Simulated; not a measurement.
Method: DFT PBE, scalar-relativistic, plane waves, PAW. Cutoff 420 eV, Γ-centred meshes of about 0.25 Å⁻¹ or finer for metals and 0.3 Å⁻¹ for insulators (2π included), Gaussian smearing. No spin polarisation.

All energies are static (0 K, no zero-point motion).

Two relaxed structures of Rb3Sr2P3:

A.

```cif
data_structure
_symmetry_space_group_name_H-M 'P-4m2'
_symmetry_Int_Tables_number 115
_cell_length_a 5.5325
_cell_length_b 5.5325
_cell_length_c 8.8064
_cell_angle_alpha 90.000
_cell_angle_beta 90.000
_cell_angle_gamma 90.000
_cell_volume 269.55
loop_
_atom_site_label
_atom_site_type_symbol
_atom_site_symmetry_multiplicity
_atom_site_Wyckoff_symbol
_atom_site_fract_x
_atom_site_fract_y
_atom_site_fract_z
_atom_site_occupancy
Rb1 Rb 2 g 0.00000 0.50000 0.75639 1
Rb2 Rb 1 b 0.50000 0.50000 0.00000 1
Sr1 Sr 2 g 0.50000 0.00000 0.64225 1
P1 P 1 d 0.00000 0.00000 0.50000 1
P2 P 1 a 0.00000 0.00000 0.00000 1
P3 P 1 c 0.50000 0.50000 0.50000 1
```

B.

```cif
data_structure
_symmetry_space_group_name_H-M 'R32:H'
_symmetry_Int_Tables_number 155
_cell_length_a 8.9726
_cell_length_b 8.9726
_cell_length_c 10.7538
_cell_angle_alpha 90.000
_cell_angle_beta 90.000
_cell_angle_gamma 120.000
_cell_volume 749.77
loop_
_atom_site_label
_atom_site_type_symbol
_atom_site_symmetry_multiplicity
_atom_site_Wyckoff_symbol
_atom_site_fract_x
_atom_site_fract_y
_atom_site_fract_z
_atom_site_occupancy
Rb1 Rb 9 e 0.25138 0.25138 0.50000 1
Sr1 Sr 6 c 0.00000 0.00000 0.16894 1
P1 P 9 d 0.35870 0.02536 0.33333 1
```

Question: Which form is favoured at zero pressure, and by what margin per atom?

Answer: A is lower, by 14 meV/atom. A has space group P-4m2 (No. 115), 33.7 Å³/atom and no gap on its mesh; B has space group R32 (No. 155), 31.2 Å³/atom and no gap. Counting P atoms around Rb and Sr (those within 1.25 times the shortest such distance or 1.15 times the sum of covalent radii; a plus sign parts nearer from farther groups; the shortest distance is added where it is long for a bond; a slash parts the counts of unlike sites), A has Rb 4+2 from 3.9 Å/6, Sr 4 and B has Rb 4, Sr 6. The lower one is the more open, so pressure narrows the difference. In A, Rb on a site of symmetry 2mm has 2 Rb at 3.50 Å, 6 P at 3.50–3.57 Å, 1 Sr at 3.51 Å and 4 Sr at 4.04 Å; Sr is surrounded by 4 P at 3.04 Å, 1 Rb at 3.51 Å, 6 Rb at 4.04–4.19 Å and 2 P at 4.19 Å; P on its first site is surrounded by 4 Sr at 3.04 Å, 4 Rb at 3.57 Å, 4 P at 3.91 Å and 2 P at 4.40 Å; 3 more sites not described. In B, around Rb lie 2 P at 3.19 Å, 2 Sr at 3.42 Å, 2 P at 3.43 Å, 4 Rb at 3.80–3.91 Å, 2 P at 4.04 Å and 2 Sr at 4.21 Å; Sr has 3 P at 3.31 Å, 3 Rb at 3.42 Å, 3 P at 3.58 Å, 1 Sr at 3.63 Å and 3 Rb at 4.21 Å; P is surrounded by 2 Rb at 3.19 Å, 2 Sr at 3.31 Å, 2 Rb at 3.43 Å, 2 Sr at 3.58 Å, 2 P at 3.61 Å and 2 Rb at 4.04 Å. Both come from trial cells of a structure search, whose lowest cell (Cm, 33.4 Å³/atom) lies 224 meV/atom below the lower of the two.

The k mesh leaves some 4 meV/atom of noise in the energy of each metallic cell. The zero gap of R32 may come from the functional, which often closes small gaps, or the cell may be a true semimetal. Cells relaxed within their symmetry can be saddle points. Some types were kept out of the candidates beforehand, so the set may lack a known form.

Time and hardware: 3 of the runs behind this (PBE cell relaxation; inputs of 8 atoms) took 75 s to 2.2 min of wall time each, on 1 to 4 threads of Arm Neoverse V1. Launch command of the longest: `dft run input.yaml --threads 1 --pin off --max-ram 2560MiB --backend cpu --events-out ev --progress --plain --runs-dir out`. The hosts were shared, and the program was a development build.
